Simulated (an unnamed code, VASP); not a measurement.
# Al16H23ClO35 (hydroxylated alpha-Al2O3(0001) with 1 of its OH changed to Cl) in two plane-wave programs, part 2 of 3

Aim: how closely do two programs agree when they are given the same cell, functional and k mesh? The cell is taken from a series of runs on this material, whose earlier steps may have relaxed, scaled, displaced or heated it; both programs get it as it stands.

VASP 6.6.1 and the unnamed code.

So far: Starting point; the unnamed code: single point, PBE with D3(BJ), pair 1; VASP: single point, PBE with D3(BJ), pair 1; Differences.

## 5. VASP: single point, PBE with D3(BJ), pair 2

Level of this step: PBE with D3(BJ); plane waves and PAW (Al, O, Cl, H) (VASP).

A single point takes one fixed geometry, so differences don't come from the geometry; what else differs is listed under the comparison. This pair takes another composition, Al8H11ClO17, with 74 atoms.

Contents of INCAR:

```
SYSTEM = Al8H11ClO17
PREC = Accurate
ENCUT = 520
EDIFF = 1E-06
NELM = 120
ISMEAR = -1
SIGMA = 0.025
LREAL = Auto
ALGO = Normal
GGA = PE
IVDW = 12
NBANDS = 200
LORBIT = 11
LWAVE = .FALSE.
LCHARG = .FALSE.
ISIF = 2
LASPH = .TRUE.
GGA_COMPAT = .FALSE.
EFERMI = MIDGAP
KPAR = 4
```

Contents of POSCAR:

```
Al8H11ClO17
1.0
    9.5800000000      0.0000000000      0.0000000000
   -4.7900000000      8.2965200000      0.0000000000
    0.0000000000      0.0000000000     22.3000000000
Al O Cl H
16 34 2 22
Direct
    0.0046600000      0.9996700000      0.1450600000
    0.3410800000      0.1711000000      0.2285600000
    0.1724300000      0.3344700000      0.1296000000
    0.1731000000      0.3330800000      0.2448200000
    0.0072000000      0.5040200000      0.1434100000
    0.3281500000      0.6683100000      0.2262200000
    0.1806800000      0.8417700000      0.1301000000
    0.1732800000      0.8384200000      0.2446700000
    0.5093000000      0.0047800000      0.1435100000
    0.8441300000      0.1686900000      0.2283000000
    0.6721900000      0.3389200000      0.1289500000
    0.6759900000      0.3268900000      0.2444600000
    0.5026900000      0.5041700000      0.1444600000
    0.8483500000      0.6784200000      0.2233300000
    0.6754600000      0.8400300000      0.1284000000
    0.6738100000      0.8368400000      0.2441600000
    0.1602700000      0.9971300000      0.0889700000
    0.0068400000      0.1599200000      0.0907500000
    0.3459300000      0.3509900000      0.0885200000
    0.4972400000      0.1640000000      0.2808400000
    0.3281100000      0.3145400000      0.2840800000
    0.1791800000      0.0091700000      0.2815900000
    0.0184400000      0.3365700000      0.1842800000
    0.1741600000      0.1802600000      0.1855400000
    0.3286200000      0.4942700000      0.1870500000
    0.1596300000      0.4936300000      0.0878200000
    0.0216800000      0.6704600000      0.0869200000
    0.3514200000      0.8535900000      0.0894800000
    0.3286700000      0.8191900000      0.2817200000
    0.1771100000      0.5066600000      0.2798200000
    0.0217300000      0.8384400000      0.1851200000
    0.1693300000      0.6802600000      0.1845800000
    0.3295100000      0.9939100000      0.1858000000
    0.6638400000      0.0001500000      0.0896100000
    0.5103600000      0.1652800000      0.0895900000
    0.8434000000      0.3540000000      0.0865200000
    0.9998900000      0.1715300000      0.2820000000
    0.8398500000      0.3190600000      0.2799800000
    0.6839800000      0.0106500000      0.2803300000
    0.5219900000      0.3405000000      0.1882100000
    0.6759600000      0.1829300000      0.1846000000
    0.8255000000      0.4949200000      0.1857400000
    0.6570700000      0.4980900000      0.0875200000
    0.5079300000      0.6672700000      0.0914000000
    0.8466500000      0.8477700000      0.0892100000
    0.9962700000      0.6691100000      0.2778300000
    0.8329900000      0.8164100000      0.2810100000
    0.5172200000      0.8314300000      0.1886000000
    0.6688100000      0.6753000000      0.1884700000
    0.8282300000      0.9873600000      0.1865000000
    0.5025600000      0.6730900000      0.3179100000
    0.6835400000      0.4819500000      0.3287900000
    0.1007200000      0.9521100000      0.0521400000
    0.0272200000      0.1362200000      0.0506200000
    0.3456300000      0.2483400000      0.0878900000
    0.4921200000      0.2020300000      0.3206600000
    0.4254300000      0.4144700000      0.2951400000
    0.2148100000      0.0350100000      0.3226200000
    0.1122600000      0.4521700000      0.0489000000
    0.0738300000      0.6651600000      0.0504100000
    0.3578200000      0.7547600000      0.0872000000
    0.4314600000      0.9204000000      0.2851400000
    0.2194200000      0.5363300000      0.3201400000
    0.7692300000      0.0985400000      0.0872600000
    0.5290700000      0.1315200000      0.0508900000
    0.8534500000      0.4100800000      0.0491900000
    0.0097000000      0.0747600000      0.2837100000
    0.9417200000      0.4204200000      0.2837600000
    0.7272600000      0.0388000000      0.3205100000
    0.5922200000      0.4557300000      0.0515200000
    0.5164100000      0.6479300000      0.0493900000
    0.8409700000      0.7428200000      0.0878000000
    0.9661700000      0.6647800000      0.3194300000
    0.7925700000      0.7554400000      0.3180900000
```

Contents of KPOINTS:

```
Automatic mesh
0
Gamma
2 2 1
0 0 0
```

PAW data sets: Al, O, Cl and H (PBE family, release 64).

Launch:

```
$ mpirun -np 8 vasp_std
```

Numbers of over 12 decimals in the logs are rounded to 6 here.

The log of the run:

```text
[banner, memory and clock lines left out]
running    8 mpi-ranks, on    1 nodes
[...]
[... a notice as in an earlier step ...]

 LDA part: xc-table for (Slater+PW92), standard interpolation
 POSCAR, INCAR and KPOINTS ok, starting setup
[...]
entering main loop
       N       E                     dE             d eps       ncg     rms          rms(c)
DAV:   1     0.271037844586E+04    0.27104E+04   -0.12365E+05  1680   0.118E+03
DAV:   2    -0.565170220765E+02   -0.27669E+04   -0.26515E+04  2200   0.306E+02
DAV:   3    -0.496419360794E+03   -0.43990E+03   -0.43771E+03  1944   0.126E+02
DAV:   4    -0.508021794972E+03   -0.11602E+02   -0.11568E+02  1968   0.240E+01
[...]
DAV:  27    -0.454170713458E+03   -0.42922E-05   -0.14774E-07  1288   0.157E-03    0.479E-04
DAV:  28    -0.454170717288E+03   -0.38307E-05   -0.10673E-07  1144   0.821E-04    0.538E-04
DAV:  29    -0.454170718239E+03   -0.95035E-06    0.54804E-09  1216   0.581E-04
   1 F= -.46282852E+03 E0= -.46282852E+03  d E =0.000000E+00
```

Parts of OUTCAR (step 5):

```text
  FREE ENERGIE OF THE ION-ELECTRON SYSTEM (eV)
  ---------------------------------------------------
  free  energy   TOTEN  =      -462.8285166957 eV

  energy  without entropy=     -462.8285166957  energy(sigma->0) =     -462.82851670
```

## 6. The unnamed code: single point, PBE with D3(BJ), pair 2

The same cell, functional, mesh and smearing now go to the unnamed code, which takes its cutoff from its data sets.

The cell is taken from a series of runs on this material, whose earlier steps may have relaxed, scaled, displaced or heated it; both programs get it as it stands.

Contents of input.yaml:

```yaml
crystal:
  lattice:
    - [9.58, 0.0, 0.0]
    - [-4.79, 8.29652, 0.0]
    - [0.0, 0.0, 22.3]
  atoms:
    - { symbol: Al, position: [0.00466, 0.99967, 0.14506] }
    - { symbol: Al, position: [0.34108, 0.1711, 0.22856] }
    - { symbol: Al, position: [0.17243, 0.33447, 0.1296] }
    - { symbol: Al, position: [0.1731, 0.33308, 0.24482] }
    - { symbol: O, position: [0.16027, 0.99713, 0.08897] }
    - { symbol: O, position: [0.00684, 0.15992, 0.09075] }
    - { symbol: O, position: [0.34593, 0.35099, 0.08852] }
    - { symbol: O, position: [0.49724, 0.164, 0.28084] }
    - { symbol: O, position: [0.32811, 0.31454, 0.28408] }
    - { symbol: O, position: [0.17918, 0.00917, 0.28159] }
    - { symbol: O, position: [0.01844, 0.33657, 0.18428] }
    - { symbol: O, position: [0.17416, 0.18026, 0.18554] }
    - { symbol: O, position: [0.32862, 0.49427, 0.18705] }
    - { symbol: Al, position: [0.0072, 0.50402, 0.14341] }
    - { symbol: Al, position: [0.32815, 0.66831, 0.22622] }
    - { symbol: Al, position: [0.18068, 0.84177, 0.1301] }
    - { symbol: Al, position: [0.17328, 0.83842, 0.24467] }
    - { symbol: O, position: [0.15963, 0.49363, 0.08782] }
    - { symbol: O, position: [0.02168, 0.67046, 0.08692] }
    - { symbol: O, position: [0.35142, 0.85359, 0.08948] }
    - { symbol: Cl, position: [0.50256, 0.67309, 0.31791] }
    - { symbol: O, position: [0.32867, 0.81919, 0.28172] }
    - { symbol: O, position: [0.17711, 0.50666, 0.27982] }
    - { symbol: O, position: [0.02173, 0.83844, 0.18512] }
    - { symbol: O, position: [0.16933, 0.68026, 0.18458] }
    - { symbol: O, position: [0.32951, 0.99391, 0.1858] }
    - { symbol: Al, position: [0.5093, 0.00478, 0.14351] }
    - { symbol: Al, position: [0.84413, 0.16869, 0.2283] }
    - { symbol: Al, position: [0.67219, 0.33892, 0.12895] }
    - { symbol: Al, position: [0.67599, 0.32689, 0.24446] }
    - { symbol: O, position: [0.66384, 0.00015, 0.08961] }
    - { symbol: O, position: [0.51036, 0.16528, 0.08959] }
    - { symbol: O, position: [0.8434, 0.354, 0.08652] }
    - { symbol: O, position: [0.99989, 0.17153, 0.282] }
    - { symbol: O, position: [0.83985, 0.31906, 0.27998] }
    - { symbol: O, position: [0.68398, 0.01065, 0.28033] }
    - { symbol: O, position: [0.52199, 0.3405, 0.18821] }
    - { symbol: O, position: [0.67596, 0.18293, 0.1846] }
    - { symbol: O, position: [0.8255, 0.49492, 0.18574] }
    - { symbol: Al, position: [0.50269, 0.50417, 0.14446] }
    - { symbol: Al, position: [0.84835, 0.67842, 0.22333] }
    - { symbol: Al, position: [0.67546, 0.84003, 0.1284] }
    - { symbol: Al, position: [0.67381, 0.83684, 0.24416] }
    - { symbol: O, position: [0.65707, 0.49809, 0.08752] }
    - { symbol: O, position: [0.50793, 0.66727, 0.0914] }
    - { symbol: O, position: [0.84665, 0.84777, 0.08921] }
    - { symbol: O, position: [0.99627, 0.66911, 0.27783] }
    - { symbol: O, position: [0.83299, 0.81641, 0.28101] }
    - { symbol: Cl, position: [0.68354, 0.48195, 0.32879] }
    - { symbol: O, position: [0.51722, 0.83143, 0.1886] }
    - { symbol: O, position: [0.66881, 0.6753, 0.18847] }
    - { symbol: O, position: [0.82823, 0.98736, 0.1865] }
    - { symbol: H, position: [0.10072, 0.95211, 0.05214] }
    - { symbol: H, position: [0.02722, 0.13622, 0.05062] }
    - { symbol: H, position: [0.34563, 0.24834, 0.08789] }
    - { symbol: H, position: [0.49212, 0.20203, 0.32066] }
    - { symbol: H, position: [0.42543, 0.41447, 0.29514] }
    - { symbol: H, position: [0.21481, 0.03501, 0.32262] }
    - { symbol: H, position: [0.11226, 0.45217, 0.0489] }
    - { symbol: H, position: [0.07383, 0.66516, 0.05041] }
    - { symbol: H, position: [0.35782, 0.75476, 0.0872] }
    - { symbol: H, position: [0.43146, 0.9204, 0.28514] }
    - { symbol: H, position: [0.21942, 0.53633, 0.32014] }
    - { symbol: H, position: [0.76923, 0.09854, 0.08726] }
    - { symbol: H, position: [0.52907, 0.13152, 0.05089] }
    - { symbol: H, position: [0.85345, 0.41008, 0.04919] }
    - { symbol: H, position: [0.0097, 0.07476, 0.28371] }
    - { symbol: H, position: [0.94172, 0.42042, 0.28376] }
    - { symbol: H, position: [0.72726, 0.0388, 0.32051] }
    - { symbol: H, position: [0.59222, 0.45573, 0.05152] }
    - { symbol: H, position: [0.51641, 0.64793, 0.04939] }
    - { symbol: H, position: [0.84097, 0.74282, 0.0878] }
    - { symbol: H, position: [0.96617, 0.66478, 0.31943] }
    - { symbol: H, position: [0.79257, 0.75544, 0.31809] }
kpoints:
  mp_grid: { grid: [2, 2, 1] }
hamiltonian:
  xc: pbe
  dispersion: d3bj
scf:
  occupations: { method: fermi_dirac, width: 0.025 }
output:
  forces: true
```

Launch:

```
$ dft run input.yaml --threads 4 --pin off --max-ram 8192MiB --backend cpu --events-out ev --progress --plain --runs-dir out
```

The log of the run:

```text
[...]
Crystal: 74 atoms, lattice volume = 1772.419 Å³
Basis set: ecut = 420 eV, 34605 PW (Γ), exchange–correlation on 144×144×300 points (8 copies of the dense FFT grid, shifted against one another)
Bands: 218, of which v1, the nominal top of the filled ones, is band 144 counted from 1 (143 counted from 0)
Symmetry: 1 space group operations
[...]
k-points: 4
[...]
atom   5  O      0.06544043     0.07225823    -0.11403583
  atom   6  O     -0.04291534     0.04099621    -0.12709949
  atom   7  O      0.04312947     0.02857598     0.06468429
  atom   8  O      0.00356600     0.00833914     0.01730944
[...]
atom  71  H      0.04425571     0.03917849     0.12662957
  atom  72  H     -0.03574010     0.03487916    -0.10245866
  atom  73  H      0.01170198     0.00136637     0.00213899
  atom  74  H     -0.01933231     0.02202171    -0.00364055
  max |Σ_I F_I| component: 1.89e-4 eV/Å
[key lines of the parts left out:]
SCF converged after 8 iterations
Free energy (F): -30472.129454 eV
Fermi energy:    -0.017621 eV
```

Elapsed: 24 s, on 4 threads of Arm Neoverse V2, shared host; peak memory 6.5 GiB.

## 7. Side by side

Both answers:

| quantity | unnamed code | VASP | difference |
| --- | --- | --- | --- |
| gap on the k mesh (eV) | 3.826 | 3.826 | 0.000 |

Forces on 10 of the 74 atoms, those with the largest forces and the largest differences (eV/Å; atoms numbered as in POSCAR):

| atom | unnamed code x, y, z | VASP x, y, z |
| --- | --- | --- |
| Al1 | 0.140, 0.456, -0.452 | 0.134, 0.465, -0.441 |
| Al5 | -0.034, -0.205, -0.189 | -0.030, -0.204, -0.170 |
| Al7 | 0.080, 0.098, -0.461 | 0.076, 0.116, -0.444 |
| Al11 | -0.146, -0.140, 0.177 | -0.144, -0.150, 0.196 |
| O27 | -0.162, -0.087, -0.071 | -0.207, -0.087, 0.026 |
| O34 | -0.120, -0.178, 0.046 | -0.162, -0.236, 0.078 |
| O35 | -0.085, 0.135, -0.013 | -0.090, 0.183, 0.078 |
| H53 | 0.026, 0.004, 0.094 | -0.015, -0.028, -0.020 |
| H59 | 0.013, -0.042, 0.137 | -0.012, -0.072, 0.017 |
| H60 | -0.032, -0.006, 0.111 | 0.023, -0.014, -0.003 |

The forces differ by 46 meV/Å r.m.s., which is 54.5 % of the r.m.s. force of 0.085 eV/Å (both taken over all components). A gap on the mesh is an upper bound, since the band edges may lie between its points. Where the cell holds vacuum, a pressure given here is an average over it and none of the material.

## 8. VASP: single point, PBE with D3(BJ), pair 3

With cell and atoms fixed, the geometry can't cause a difference; cores, projectors, grids and the points listed under the comparison can. This pair takes another composition, Al16H21Cl3O33, with 73 atoms.

Changes to INCAR since step 5:

```diff
@@ -1,2 +1,2 @@
-SYSTEM = Al8H11ClO17
+SYSTEM = Al16H21Cl3O33
 PREC = Accurate
```

Contents of POSCAR:

```
Al16H21Cl3O33
1.0
    9.5800000000      0.0000000000      0.0000000000
   -4.7900000000      8.2965200000      0.0000000000
    0.0000000000      0.0000000000     22.3000000000
Al O Cl H
16 33 3 21
Direct
    0.0046600000      0.9996700000      0.1450600000
    0.3390800000      0.1713000000      0.2279900000
    0.1724300000      0.3344700000      0.1296000000
    0.1738600000      0.3366200000      0.2442300000
    0.0072000000      0.5040200000      0.1434100000
    0.3290200000      0.6699900000      0.2272500000
    0.1806800000      0.8417700000      0.1301000000
    0.1735200000      0.8399500000      0.2439000000
    0.5093000000      0.0047800000      0.1435100000
    0.8449000000      0.1722000000      0.2284300000
    0.6721900000      0.3389200000      0.1289500000
    0.6712900000      0.3220700000      0.2437000000
    0.5026900000      0.5041700000      0.1444600000
    0.8465200000      0.6670300000      0.2238900000
    0.6754600000      0.8400300000      0.1284000000
    0.6726900000      0.8409100000      0.2454200000
    0.1602700000      0.9971300000      0.0889700000
    0.0068400000      0.1599200000      0.0907500000
    0.3459300000      0.3509900000      0.0885200000
    0.4942700000      0.1617800000      0.2805300000
    0.3265700000      0.3149200000      0.2835400000
    0.1828100000      0.0119700000      0.2797600000
    0.0181400000      0.3373200000      0.1836400000
    0.1733000000      0.1808300000      0.1851000000
    0.3291100000      0.4954300000      0.1868100000
    0.1596300000      0.4936300000      0.0878200000
    0.0216800000      0.6704600000      0.0869200000
    0.3514200000      0.8535900000      0.0894800000
    0.3282500000      0.8224700000      0.2813700000
    0.1713200000      0.5078600000      0.2785400000
    0.0171500000      0.8362400000      0.1860100000
    0.1692700000      0.6812000000      0.1846100000
    0.3284800000      0.9943800000      0.1850300000
    0.6638400000      0.0001500000      0.0896100000
    0.5103600000      0.1652800000      0.0895900000
    0.8434000000      0.3540000000      0.0865200000
    0.0012300000      0.1835600000      0.2820100000
    0.8368700000      0.3211300000      0.2799000000
    0.6795800000      0.0154400000      0.2793100000
    0.5209800000      0.3398200000      0.1871500000
    0.6751200000      0.1824700000      0.1841900000
    0.8263000000      0.4925200000      0.1842500000
    0.6570700000      0.4980900000      0.0875200000
    0.5079300000      0.6672700000      0.0914000000
    0.8466500000      0.8477700000      0.0892100000
    0.9975500000      0.6717500000      0.2783400000
    0.5178800000      0.8316900000      0.1879200000
    0.6736800000      0.6788400000      0.1929900000
    0.8288400000      0.9873900000      0.1879000000
    0.4922600000      0.6699000000      0.3131800000
    0.8542200000      0.8534500000      0.3165200000
    0.6778100000      0.4925800000      0.3140600000
    0.1007200000      0.9521100000      0.0521400000
    0.0272200000      0.1362200000      0.0506200000
    0.3456300000      0.2483400000      0.0878900000
    0.4857700000      0.1990400000      0.3200000000
    0.4262700000      0.4145400000      0.2928100000
    0.2071600000      0.0355300000      0.3217000000
    0.1122600000      0.4521700000      0.0489000000
    0.0738300000      0.6651600000      0.0504100000
    0.3578200000      0.7547600000      0.0872000000
    0.4303400000      0.9244600000      0.2847700000
    0.2077800000      0.5347000000      0.3195600000
    0.7692300000      0.0985400000      0.0872600000
    0.5290700000      0.1315200000      0.0508900000
    0.8534500000      0.4100800000      0.0491900000
    0.0026400000      0.0836900000      0.2893300000
    0.9390000000      0.4222600000      0.2837500000
    0.7208200000      0.0409200000      0.3198700000
    0.5922200000      0.4557300000      0.0515200000
    0.5164100000      0.6479300000      0.0493900000
    0.8409700000      0.7428200000      0.0878000000
    0.9689000000      0.6828800000      0.3189600000
```

KPOINTS is that of step 5.

Launch:

```
$ mpirun -np 8 vasp_std
```

The log of the run:

```text
[banner, memory and clock lines left out]
running    8 mpi-ranks, on    1 nodes
[...]
[... a notice as in an earlier step ...]

 LDA part: xc-table for (Slater+PW92), standard interpolation
 POSCAR, INCAR and KPOINTS ok, starting setup
[...]
entering main loop
       N       E                     dE             d eps       ncg     rms          rms(c)
DAV:   1     0.272185443283E+04    0.27219E+04   -0.12313E+05  1672   0.118E+03
DAV:   2    -0.431154043607E+02   -0.27650E+04   -0.26533E+04  2216   0.305E+02
DAV:   3    -0.485683619364E+03   -0.44257E+03   -0.44035E+03  1968   0.126E+02
DAV:   4    -0.497572105635E+03   -0.11888E+02   -0.11853E+02  1944   0.242E+01
[...]
DAV:  28    -0.444881135715E+03   -0.31522E-05   -0.60961E-08  1176   0.101E-03    0.235E-04
DAV:  29    -0.444881137419E+03   -0.17032E-05   -0.14263E-08  1176   0.492E-04    0.331E-04
DAV:  30    -0.444881137988E+03   -0.56925E-06    0.25865E-08  1192   0.382E-04
   1 F= -.45370734E+03 E0= -.45370734E+03  d E =0.000000E+00
```

OUTCAR, selected parts (step 8):

```text
  FREE ENERGIE OF THE ION-ELECTRON SYSTEM (eV)
  ---------------------------------------------------
  free  energy   TOTEN  =      -453.7073400314 eV

  energy  without entropy=     -453.7073400314  energy(sigma->0) =     -453.70734003
```

(Part 2 of 3 ends here.)

[Lines on the potential files, build, host, timing and source positions are cut from VASP's logs without a mark.]

[Logs are printed without paths, hosts, clocks, repeated set-up lines and the standing remarks that a program may print on its own settings, such as how far it seeks lower states.]

[Hosts, paths, dates, database ids (printed as entryN), source tags and the programs' standing remarks are cut or masked in the printed files.]

[VASP runs that did not converge can be left out without a line of their own.]
